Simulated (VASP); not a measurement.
# CaF2 in VASP: work function with PBEsol

Aim: the work function of CaF2 with PBEsol.

All numbers are computed with VASP 6.6.1; they aren't measurements. Logs are shortened: lines on timing, memory, paths and dates and some standing lists are left out, and cuts for length are marked.

## 1. The structure

The cell holds a slab with vacuum, 15 atoms: a = 3.837 Å, b = 3.837 Å, c = 28.097 Å, α = 90.00°, β = 90.00°, γ = 120.00°.

The cell was built by a generator and needn't be a form met in nature.

## 2. Work function, PBEsol

INCAR reads:

```
PREC     = Accurate       # precision mode
ENCUT    = 520            # plane-wave cutoff, eV
EDIFF    = 1E-6           # SCF threshold, eV
ISMEAR   = 0              # smearing method
SIGMA    = 0.03           # smearing width, eV
LREAL    = F              # projectors in reciprocal space
LASPH    = T              # aspherical terms in the spheres
NELM     = 100            # most SCF steps
ALGO     = Normal         # electronic algorithm
ISIF     = 2              # what is computed and relaxed
LWAVE    = F              # write WAVECAR
LCHARG   = T              # write CHGCAR
LDIPOL   = T            
IDIPOL   = 3            
DIPOL    = 0.5 0.5 0.500
GGA      = PS             # functional
LVHAR    = T            
LVACPOTAV= T            
KPAR     = 4
```

KPOINTS reads:

```
regular mesh
0
Gamma
  8 8 1
```

POSCAR reads:

```
CaF2                                    
1.0
    3.8367331600      0.0000000000      0.0000000000
   -1.9183665800      3.3227083400      0.0000000000
    0.0000000000      0.0000000000     28.0970845600
  F               Ca            
    10     5
Direct
     0.0000000000000000    0.0000000000000000    0.2487796769644808
     0.3333330000000032    0.6666669999999968    0.3052974674658912
     0.6666669999999968    0.3333330000000032    0.3602511114019150
     0.0000000000000000    0.0000000000000000    0.4163047103450270
     0.3333330000000032    0.6666669999999968    0.4721135961986293
     0.6666669999999968    0.3333330000000032    0.5278864038013708
     1.0000000000000000    0.0000000000000000    0.5836952896549729
     0.3333330000000032    0.6666669999999968    0.6397524485980882
     0.6666669999999968    0.3333330000000032    0.6947025325341090
     1.0000000000000000    1.0000000000000000    0.7512203230355190
     0.6666669999999968    0.3333330000000032    0.2771862660736820
     0.3333330000000032    0.6666669999999968    0.3883993455906227
     0.0000000000000000    0.0000000000000000    0.5000000000000000
     0.6666669999999968    0.3333330000000032    0.6116042244093814
     0.3333330000000032    0.6666669999999968    0.7228137339263180
```

Potentials or basis: VASP PAW PBE potentials, release 64 (F, Ca_sv).

Command:

```bash
$ cat potpaw_PBE.64/F/POTCAR potpaw_PBE.64/Ca_sv/POTCAR > POTCAR
$ mpirun -np 4 vasp_std > vasp.out
```

OUTCAR:

```text
PREC = Accurate
   ENCUT = 520
   EDIFF = 1E-6
   ISMEAR = 0
   LREAL = F
   LASPH = T
   NELM = 100
   ISIF = 2
   GGA = PS

 ion  position               nearest neighbor table
   1  0.000  0.000  0.249-  11 2.35  11 2.35  11 2.35
   2  0.333  0.667  0.305-  12 2.33  11 2.35  11 2.35  11 2.35
   3  0.667  0.333  0.360-  11 2.33  12 2.35  12 2.35  12 2.35
   4  0.000  0.000  0.416-  12 2.35  12 2.35  12 2.35  13 2.35
   5  0.333  0.667  0.472-  13 2.35  13 2.35  13 2.35  12 2.35
   6  0.667  0.333  0.528-  13 2.35  13 2.35  13 2.35  14 2.35
   7  0.000  0.000  0.584-  14 2.35  14 2.35  14 2.35  13 2.35
   8  0.333  0.667  0.640-  15 2.33  14 2.35  14 2.35  14 2.35
   9  0.667  0.333  0.695-  14 2.33  15 2.35  15 2.35  15 2.35
  10  0.000  0.000  0.751-  15 2.35  15 2.35  15 2.35
  11  0.667  0.333  0.277-   3 2.33   2 2.35   2 2.35   2 2.35   1 2.35   1 2.35   1 2.35
  12  0.333  0.667  0.388-   2 2.33   4 2.35   4 2.35   4 2.35   3 2.35   3 2.35   3 2.35   5 2.35

  13  0.000  0.000  0.500-   5 2.35   6 2.35   5 2.35   6 2.35   6 2.35   5 2.35   4 2.35   7 2.35

  14  0.667  0.333  0.612-   9 2.33   7 2.35   7 2.35   7 2.35   8 2.35   8 2.35   8 2.35   6 2.35

  15  0.333  0.667  0.723-   8 2.33   9 2.35   9 2.35   9 2.35  10 2.35  10 2.35  10 2.35

  LATTYP: Found a hexagonal cell.
 ALAT       =     3.8367331600
 C/A-ratio  =     7.3231792226

  Lattice vectors:

 A1 = (   3.8367331600,   0.0000000000,   0.0000000000)
 A2 = (  -1.9183665800,   3.3227083400,   0.0000000000)
 A3 = (   0.0000000000,   0.0000000000,  28.0970845600)

Analysis of symmetry for initial positions (statically):
=====================================================================
 Subroutine PRICEL returns:
 Original cell was already a primitive cell.

 Routine SETGRP: Setting up the symmetry group for a
 hexagonal supercell.

 Subroutine GETGRP returns: Found 12 space group operations
 (whereof 12 operations were pure point group operations)
 out of a pool of 24 trial point group operations.

The static configuration has the point symmetry D_3d.

Analysis of symmetry for dynamics (positions and initial velocities):
=====================================================================
 Subroutine PRICEL returns:
 Original cell was already a primitive cell.

 Routine SETGRP: Setting up the symmetry group for a
 hexagonal supercell.

 Subroutine GETGRP returns: Found 12 space group operations
 (whereof 12 operations were pure point group operations)
 out of a pool of 24 trial point group operations.

The dynamic configuration has the point symmetry D_3d.

 Subroutine INISYM returns: Found 12 space group operations
 (whereof 12 operations are pure point group operations),
 and found     1 'primitive' translations

----------------------------------------------------------------------------------------

                                     Primitive cell

  volume of cell :     358.1913

  direct lattice vectors                    reciprocal lattice vectors
     3.836733160  0.000000000  0.000000000     0.260638402  0.150479654  0.000000000
    -1.918366580  3.322708340  0.000000000     0.000000000  0.300959307  0.000000000
     0.000000000  0.000000000 28.097084560     0.000000000  0.000000000  0.035590881

  length of vectors
     3.836733160  3.836733122 28.097084560     0.300959304  0.300959307  0.035590881

  position of ions in fractional coordinates (direct lattice)
     0.000000000  0.000000000  0.248779677
     0.333333000  0.666667000  0.305297467
     0.666667000  0.333333000  0.360251111
     0.000000000  0.000000000  0.416304710
     0.333333000  0.666667000  0.472113596
     0.666667000  0.333333000  0.527886404
     0.000000000  0.000000000  0.583695290
     0.333333000  0.666667000  0.639752449
     0.666667000  0.333333000  0.694702533
     0.000000000  0.000000000  0.751220323
     0.666667000  0.333333000  0.277186266
     0.333333000  0.666667000  0.388399346
     0.000000000  0.000000000  0.500000000
     0.666667000  0.333333000  0.611604224
     0.333333000  0.666667000  0.722813734

  ion indices of the primitive-cell ions
   primitive index   ion index
[... 30 lines left out ...]

  Length of vectors
     0.037619913  0.037619913  0.035590881

  Shift w.r.t. Gamma in fractional coordinates (k-lattice)
     0.000000000  0.000000000  0.000000000

 Subroutine IBZKPT returns following result:
 ===========================================

 Found     10 irreducible k-points:

 Following reciprocal coordinates:
            Coordinates               Weight
  0.000000  0.000000  0.000000      1.000000
  0.125000 -0.000000  0.000000      6.000000
  0.250000 -0.000000  0.000000      6.000000
  0.375000  0.000000  0.000000      6.000000
  0.500000 -0.000000  0.000000      3.000000
  0.125000  0.125000  0.000000      6.000000
  0.250000  0.125000  0.000000     12.000000
  0.375000  0.125000  0.000000     12.000000
  0.250000  0.250000  0.000000      6.000000
  0.375000  0.250000  0.000000      6.000000
   k-points           NKPTS =     10   k-points in BZ     NKDIM =     10   number of bands    NBANDS=     72
   number of dos      NEDOS =    301   number of ions     NIONS =     15
   total plane-waves  NPLWV = 189000
   dimension x,y,z NGX =    30 NGY =   30 NGZ =  210
   dimension x,y,z NGXF=    60 NGYF=   60 NGZF=  420
   ions per type =              10   5
   NGX,Y,Z   is equivalent  to a cutoff of  13.00, 13.00, 12.43 a.u.
   NGXF,Y,Z  is equivalent  to a cutoff of  26.00, 26.00, 24.85 a.u.
 SYSTEM =  unknown system
   PREC   = accura    normal or accurate (medium, high low for compatibility)
   ISTART =      0    job   : 0-new  1-cont  2-samecut
   ICHARG =      2    charge: 1-file 2-atom 10-const
   ISPIN  =      1    spin polarized calculation?
   LNONCOLLINEAR =      F non collinear calculations
   LSORBIT =      F    spin-orbit coupling
   LASPH  =      T    aspherical Exc in radial PAW
   ENCUT  =  520.0 eV  38.22 Ry    6.18 a.u.   7.13  7.13 52.24*2*pi/ulx,y,z
   NELM   =    100;   NELMIN=  2; NELMDL= -5     # of ELM steps
   EDIFF  = 0.1E-05   stopping-criterion for ELM
   LREAL  =      F    real-space projection
   EDIFFG = 0.1E-04   stopping-criterion for IOM
   NSW    =      0    number of steps for IOM
   IBRION =     -1    ionic relax: 0-MD 1-quasi-New 2-CG
   NFREE  =      0    steps in history (QN), initial steepest desc. (CG)
   ISIF   =      2    stress and relaxation
   ISYM   =      2    0-nonsym 1-usesym 2-fastsym
   POTIM  = 0.5000    time-step for ionic-motion
   TEBEG  =    0.0;   TEEND  =   0.0 temperature during run
   PSTRESS=    0.0 pullay stress
   NELECT =     120.0000    total number of electrons
   NUPDOWN=      -1.0000    fix difference up-down
   EMIN   =  10.00;   EMAX   =-10.00  energy-range for DOS
   EFERMI =   0.00;   METHOD = LEGACY
   ISMEAR =     0;   SIGMA  =   0.03  broadening in eV -4-tet -1-fermi 0-gaus
   EFERMI_NEDOS =   21; number of points for ismear=-14 and -15
   IALGO  =     38    algorithm
   IMIX   =      4    mixing-type and parameters
     AMIX     =   0.40;   BMIX     =  1.00
     AMIX_MAG =   1.60;   BMIX_MAG =  1.00
  volume/ion in A,a.u.               =      23.88       161.15
  Fermi-wavevector in a.u.,A,eV,Ry     =   1.137008  2.148634 17.589440  1.292787
  Thomas-Fermi vector in A             =   2.273713
   LORBIT       =      0    0 simple, 1 ext, 2 COOP (PROOUT), +10 PAW based schemes
   GGA     = PS    functional components
   LHFCALC =     F    Hartree Fock is set to
   AEXX    =    0.0000 exact exchange contribution
   IVDW    =     0    specifies the selected vdW correction
   LEPSILON=     F    determine dielectric tensor
   LRPA    =     F    only Hartree local field effects (RPA)
 non-spin polarized calculation
 Gauss-broadening in eV      SIGMA  =   0.03
  energy-cutoff  :      520.00
  volume of cell :      358.19
 maximum number of plane-waves:      9689
 NGX is ok and might be reduce to    30
   NGX = 15   NGY = 15   NGZ =105

 number of electron     119.9999997 magnetization

 dipolmoment           0.000000      0.000000     -0.001302 electrons x Angstroem

 Free energy of the ion-electron system (eV)
  ---------------------------------------------------
  ext. energy  EPLUGINS =         0.00000000
  ---------------------------------------------------
  free energy    TOTEN  =       -88.83581656 eV

  energy without entropy =      -88.83581656  energy(sigma->0) =      -88.83581656

 E-fermi :  -3.9054     XC(G=0):  -5.9514

 val. band max:       -4.0837610496   @ k =   0.5000  -0.0000   0.0000
 cond. band min:       2.7578863991   @ k =   0.0000   0.0000   0.0000
 fundamental gap:      6.8416474487
 Fermi energy:        -3.9053755851

 k-point     1 :       0.0000    0.0000    0.0000
  band No.  band energies     occupation
      1     -40.0587      2.00000
      2     -40.0400      2.00000
      3     -39.8886      2.00000
      4     -39.8674      2.00000
      5     -39.8571      2.00000
      6     -24.1812      2.00000
[... 739 lines left out ...]
     71       5.5515      0.00000
     72       5.6712      0.00000

------------------------ aborting loop because EDIFF is reached ----------------------------------------

  FORCE on cell =-STRESS in cart. coord.  units (eV):
  Direction    XX          YY          ZZ          XY          YZ          ZX
  --------------------------------------------------------------------------------------
  -------------------------------------------------------------------------------------
  Total       -2.7837479     -2.7837478     -0.2211373      0.0000000      0.0000000     -0.0000000
  in kB      -12.4516072    -12.4516069     -0.9891393      0.0000000      0.0000000     -0.0000000
  external PRESSURE =      -8.6307845 kB  Pullay stress =       0.0000000 kB

 VOLUME and BASIS-vectors are now :
 -----------------------------------------------------------------------------
  energy-cutoff  :      520.00
  volume of cell :      358.19
      direct lattice vectors                 reciprocal lattice vectors
     3.836733160  0.000000000  0.000000000     0.260638402  0.150479654  0.000000000
    -1.918366580  3.322708340  0.000000000     0.000000000  0.300959307  0.000000000
     0.000000000  0.000000000 28.097084560     0.000000000  0.000000000  0.035590881

 POSITION                                       TOTAL-FORCE (eV/Angst)
 -----------------------------------------------------------------------------------
      0.00000      0.00000      6.98998        -0.000000     -0.000000     -0.004795
     -0.00000      2.21514      8.57797        -0.000000      0.000000     -0.005596
      1.91837      1.10757     10.12201        -0.000000      0.000000     -0.000974
      0.00000      0.00000     11.69695        -0.000000      0.000000     -0.002191
     -0.00000      2.21514     13.26502         0.000000     -0.000000      0.000540
      1.91837      1.10757     14.83207        -0.000000      0.000000     -0.000540
      0.00000      0.00000     16.40014         0.000000     -0.000000      0.002191
     -0.00000      2.21514     17.97518        -0.000000      0.000000      0.000974
      1.91837      1.10757     19.51912         0.000000     -0.000000      0.005596
      0.00000      0.00000     21.10710        -0.000000      0.000000      0.004795
      1.91837      1.10757      7.78813         0.000000     -0.000000     -0.004012
     -0.00000      2.21514     10.91289        -0.000000     -0.000000     -0.007240
      0.00000      0.00000     14.04854        -0.000000      0.000000      0.000000
      1.91837      1.10757     17.18430         0.000000      0.000000      0.007240
     -0.00000      2.21514     20.30896        -0.000000      0.000000      0.004012
 -----------------------------------------------------------------------------------
    total drift:                                0.000000     -0.000000     -0.392140

  FREE ENERGIE OF THE ION-ELECTRON SYSTEM (eV)
  ---------------------------------------------------
  free  energy   TOTEN  =       -88.8358165567 eV

  energy  without entropy=      -88.8358165567  energy(sigma->0) =      -88.83581656

 vacuum level on the upper side and lower side of the slab         4.004         4.023
```

It took 4.4 min on 4 MPI ranks of Intel Xeon Platinum 8259CL at 2.50GHz (Skylake/Cascade Lake), shared host; peak memory 0.54 GiB.

What came out:

```
Free energy                            : -88.8358 eV
Largest force                          : 0.007 eV/Å
Band gap on the k mesh                 : 6.84 eV, indirect (least direct gap 7.05 eV)
Ionisation potential of the upper face : 8.09 eV
```

Forces in eV/Å, atoms in the order of the input:
```
F    0.000  0.000 -0.005
F    0.000  0.000 -0.006
F    0.000  0.000 -0.001
F    0.000  0.000 -0.002
F    0.000  0.000  0.001
F    0.000  0.000 -0.001
F    0.000  0.000  0.002
F    0.000  0.000  0.001
F    0.000  0.000  0.006
F    0.000  0.000  0.005
Ca   0.000  0.000 -0.004
Ca   0.000  0.000 -0.007
Ca   0.000  0.000  0.000
Ca   0.000  0.000  0.007
Ca   0.000  0.000  0.004
```

Levels at points of the mesh, in eV from the valence-band top:
```csv
k point,band 57,band 58,band 59,band 60,band 61,band 62,band 63,band 64
"(0.00, 0.00, 0.00)",-0.23,-0.23,-0.21,-0.21,6.84,6.91,7.52,8.19
"(0.50, 0.00, 0.00)",-0.27,-0.19,-0.02,0.00,8.04,8.20,8.41,8.69
```

Caveat: the PAW data sets were made with another functional, which shifts forces and pressure a little.
